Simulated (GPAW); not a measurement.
The system is CdO.

```xyz
4
Lattice="3.6600 0.0000 0.0000 -1.8300 3.1697 0.0000 0.0000 0.0000 5.8600" Properties=species:S:1:pos:R:3 pbc="T T T"
Cd    0.0000    2.1131    0.0000
Cd    1.8300    1.0566    2.9300
O     0.0000    2.1131    2.2268
O     1.8300    1.0566    5.1568
```

Measurements of this composition are mostly on another form, of space group No. 225.

Base run:

| Property | Result |
| --- | --- |
| Program | GPAW 26.7.0 |
| Functional | LDA |
| Potentials or basis | the program's PAW data sets (release 1.2.1) made for this functional |
| Cutoff | 600 eV |
| Basis | pw |
| k mesh | 8 × 8 × 5 |
| Occupations | fermi-dirac, width 0.05 eV |
| Spin | no spin polarisation |

Its results: pressure -11.8 GPa; largest force 0.040 eV/Å.

Question: The run is repeated on the same cell with these changes: functional from LDA to PBE; potentials or basis from the program's PAW data sets (release 1.2.1) made for this functional to GPAW PAW data sets (gpaw-data 1.2.1). What comes out?

Answer: Pressure -3.5 GPa; largest force 0.053 eV/Å.

Caveats: the cutoff is short for stress and forces, so pressures can be off by a GPa or more.

Wall time of the runs with 4 atoms in the input: LDA band structure, 81 s; PBE band structure, 91 s. They ran on one thread of Intel Xeon Platinum 8488C (Sapphire Rapids). This isn't a like-for-like benchmark. The hosts were shared with other jobs, which can slow a run.
